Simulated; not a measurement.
Method: DFT PBE, scalar-relativistic, plane waves, PAW. All cells share a 420 eV cutoff and Γ-centred k meshes spaced about 0.3 Å⁻¹ or finer (0.25 for metals, 2π included). No spin polarisation.

A search over trial structures of Ga₂PtS₄ gave this relaxed cell.

```yaml
crystal:
  lattice:
    - [3.60180, 0.00000, 0.00000]
    - [-1.80090, 3.11925, 0.00000]
    - [0.00000, 0.00000, 15.12291]
  atoms:
    - { symbol: Ga, position: [0.33333, 0.66667, 0.41832] }
    - { symbol: Ga, position: [0.33333, 0.66667, 0.58169] }
    - { symbol: Pt, position: [0.00000, 0.00000, 0.99999] }
    - { symbol: S, position: [0.66667, 0.33333, 0.91973] }
    - { symbol: S, position: [0.33333, 0.66667, 0.08025] }
    - { symbol: S, position: [0.00000, 0.00000, 0.34582] }
    - { symbol: S, position: [0.00000, 0.00000, 0.65419] }
```

Q: Is it a true minimum?

A: As far as tested, yes. The phonons on a 2×2×1 q mesh of the computed 7-atom cell show no imaginary mode. After random moves of the atoms it relaxes back. Around Ga on its first site lie 3 S at 2.35 Å and 1 Ga at 2.47 Å; Ga on its second site is surrounded by 3 S at 2.35 Å and 1 Ga at 2.47 Å; around Pt lie 6 S at 2.41 Å; S on its first site is surrounded by 3 Pt at 2.41 Å; 3 more sites not described.

Weakly bound directions are ill-defined at this level, which has no dispersion term. Spin–orbit coupling, which can matter for Pt, is left out.

Wall time of the runs, where recorded: PBE cell relaxation (7 atoms), 59 s on one thread; PBE phonon run, 20 min on 3 threads. They ran on Arm Neoverse V1. Launch command of the longer: `dft run input.yaml --threads 3 --pin off --max-ram 7680MiB --backend cpu --events-out ev --progress --plain --runs-dir out`. Each time covers all that its run computed. The hosts were shared, so the times are rough. The program was a development build.
